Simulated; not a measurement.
**YbPd (CsCl type): zero-pressure volume and bulk modulus with r²SCAN + D4**

What volume and stiffness does r²SCAN + D4 give for YbPd (CsCl type)?

Program: an electronic-structure code. Level of theory: DFT r²SCAN + D4, scalar-relativistic, plane waves, PAW. These are calculated values, not measurements.

1 further run of the same task is left out (it didn't finish).

## Step 1: The system as given

It takes space group Pm-3m (No. 221, cubic). Conventional cell: a = 3.447 Å, b = 3.447 Å, c = 3.447 Å, α = 90.00°, β = 90.00°, γ = 90.00°. Around Yb (site symmetry m-3m) lie 8 Pd at 2.99 Å. Around Pd (site symmetry m-3m) lie 8 Yb at 2.99 Å.

Structure file:

```cif
data_structure
_symmetry_space_group_name_H-M 'Pm-3m'
_symmetry_Int_Tables_number 221
_cell_length_a 3.4470
_cell_length_b 3.4470
_cell_length_c 3.4470
_cell_angle_alpha 90.000
_cell_angle_beta 90.000
_cell_angle_gamma 90.000
_cell_volume 40.96
loop_
_atom_site_label
_atom_site_type_symbol
_atom_site_symmetry_multiplicity
_atom_site_Wyckoff_symbol
_atom_site_fract_x
_atom_site_fract_y
_atom_site_fract_z
_atom_site_occupancy
Yb1 Yb 1 a 0.00000 0.00000 0.00000 1
Pd1 Pd 1 b 0.50000 0.50000 0.50000 1
```

An earlier run on this cell at PBE gave 3.93 GPa at 20.478 Å³/atom (8×8×8 mesh), a metal on this mesh. The cell is compressed at this level.

## Step 2: At the given cell

Contents of input.yaml:

```yaml
crystal:
  lattice:
    - [3.4470001228, 0.0, 0.0]
    - [0.0, 3.4470001228, 0.0]
    - [0.0, 0.0, 3.4470001228]
  atoms:
    - { symbol: Yb, position: [0.0, 0.0, 0.0] }
    - { symbol: Pd, position: [0.5, 0.5, 0.5] }
basis:
  ecutwfc: 500
  ecutrho_ratio: 4
kpoints:
  mp_grid: { grid: [8, 8, 8] }
hamiltonian:
  xc: r2scan
  dispersion: d4
scf:
  occupations: { method: gaussian, width: 0.05 }
output:
  forces: true
  stress: true
  eigenvalues: true
```

The run is started by

```
$ dft run input.yaml --threads 4 --pin off --max-ram 6144MiB --backend cpu --events-out ev --progress --plain --runs-dir out
```

The runs that follow: A step to a new volume; A step to a new volume; Volume × 0.98 of the new zero; Volume × 1.02 of the new zero; Volume × 0.96 of the new zero; Volume × 1.04 of the new zero.

**Question.** What will these runs give? Wanted: V0; B0; gap on the mesh; dispersion energy.

As calculated:

| quantity | value |
| --- | --- |
| V0 | 20.591 Å³/atom |
| B0 | 79 GPa |
| gap on the mesh | none (metal) |
| dispersion energy | -113 meV/atom |
| time in all | 16 s |

In words: r²SCAN + D4 puts the minimum at 20.59 Å³/atom, +0.6 % from the cell given, which stood at 3.9 GPa under PBE, with a bulk modulus of 79 GPa. Spin polarisation wasn't allowed in this run. No U acts on the 4f shell, so its levels can lie too near the Fermi level. Spin–orbit coupling is left out, though the cell holds Yb; it splits the 4f levels.

Time and hardware: 8 of the runs behind this (inputs of 2 atoms) took 0.68 to 2.5 s of wall time each (median 2.1 s), on 4 threads of Arm Neoverse V2. Of these: PBE single point, 0.68 s. The hosts were shared, and the program was a development build.
